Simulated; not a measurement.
Question: Write an input for a single-point calculation of TiP with PBE (scalar-relativistic), a cutoff of 420 eV (density cutoff 4 times that), a Γ-centred 8×8×8 mesh and Gaussian smearing of 0.05 eV, without spin polarisation. Forces, stress and eigenvalues are wanted. The structure:
```
CELL_PARAMETERS angstrom
0.0000000000 2.4765813110 2.4765813110
2.4765813110 0.0000000000 2.4765813110
2.4765813110 2.4765813110 0.0000000000
ATOMIC_POSITIONS crystal
Ti 0.0000000000 0.0000000000 0.0000000000
P 0.2500000000 0.2500000000 0.2500000000
```

Answer: 
```yaml
crystal:
  lattice:
    - [0.0, 2.476581311, 2.476581311]
    - [2.476581311, 0.0, 2.476581311]
    - [2.476581311, 2.476581311, 0.0]
  atoms:
    - { symbol: Ti, position: [0.0, 0.0, 0.0] }
    - { symbol: P, position: [0.25, 0.25, 0.25] }
basis:
  ecutwfc: 420
  ecutrho_ratio: 4
kpoints:
  mp_grid: { grid: [8, 8, 8] }
hamiltonian:
  xc: pbe
scf:
  occupations: { method: gaussian, width: 0.05 }
output:
  forces: true
  stress: true
  eigenvalues: true
```

Launched as:
```sh
dft run input.yaml --threads 2 --pin off --max-ram 2662MiB --backend cpu --events-out ev --progress --plain --runs-dir out
```

Run as written, it has 17 valence electrons, 609 plane waves at Γ, 24 symmetry operations and 29 irreducible k-points; it took 6 SCF iterations in all. It ran for 0.77 s on 2 threads of Arm Neoverse V1 (shared host), peak memory 0.28 GiB.

This is a trial structure; measured cells of the compound in the Crystallography Open Database are in space group P63/mmc.
